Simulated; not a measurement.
Equation of state of tin, alpha-Sn (diamond)

Method: DFT, RPBE, plane waves (420 eV) with PAW, scalar-relativistic. (PAW data from PBE, frozen cores regenerated.)

The cell is scaled uniformly from the relaxed one, with fractional coordinates and shape fixed. Energies are extrapolated to zero smearing, pressures are those at the given smearing. Magnetic state: spin not included.

```csv
V (Å³/atom),E − E₀ (meV/atom),P (GPa)
33.613,68.5,5.52
35.141,27.5,3.22
36.668,6.0,1.40
38.196,0.0,-0.03
39.724,6.2,-1.16
41.252,22.0,-2.05
42.780,45.3,-2.75
```

Problem. Fit a third-order Birch-Murnaghan equation.

Solution. V₀ = 38.13 Å³/atom, B₀ = 32 GPa, B₀′ = 4.9.

Timing: 7 timed runs behind this (RPBE equation of state; inputs of 2 atoms) took 5.3 to 6.3 s of wall time each (median 5.8 s), on 2 threads (processor not recorded). The program was a development build.
